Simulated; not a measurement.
Level of theory: DFT, PBE, scalar-relativistic, no spin polarisation; plane waves to 420 eV with PAW datasets, Γ-centred 8×8×8 mesh, 0.05 eV Gaussian smearing. The datasets are the program's generated set soft_2.

The calculation on XI2, where X is one element, gave:

```json
{
  "Space group": "Fm-3m (No. 225)",
  "Conventional cell": "a = 7.965 Å, b = 7.965 Å, c = 7.965 Å, α = 90.00°, β = 90.00°, γ = 90.00°",
  "Volume": "42.11 Å³/atom",
  "Band gap": "1.68 eV",
  "Smallest direct gap": "1.92 eV",
  "Bader charges": "X 1.02; I -0.51 e",
  "Formation energy from the elements (0 K, uncorrected)": "-0.55 eV/atom",
  "Bulk modulus (Birch–Murnaghan)": "25 GPa",
  "Pressure derivative B0′": "4.8",
  "Shear modulus (Hill)": "6.5 GPa",
  "Young's modulus": "17.8 GPa",
  "Poisson's ratio": "0.38",
  "Elastically stable": "barely (least eigenvalue 2.3 GPa), so the shear moduli are uncertain"
}
```

Sites: X on 4a, I on 8c.

Problem. Which element is X?
A. Pb
B. Hg
C. Tl
D. Bi

Solution. A. X is Pb, so the compound is PbI2.

The start was a prototype's sites filled with these elements. The Crystallography Open Database lists the compound in space groups P-3m1, R-3m, P63mc, so this is a trial structure.

Kohn–Sham gaps of semilocal functionals lie under measured ones, often by a third or more. Spin–orbit coupling, which matters for such heavy elements, is left out.

Wall times with 3 atoms in the input, where recorded: PBE single point (8 runs), 5.9 to 39 s each; PBE elastic-constant run, 2.5 min. They ran on 2 threads of Arm Neoverse N1. Launch command: `dft run input.yaml --threads 2 --pin off --max-ram 2662MiB --backend cpu --events-out ev --progress --plain --runs-dir out`. The times give a sense of scale, and aren't a controlled comparison. The hosts were shared, and the program was a development build.
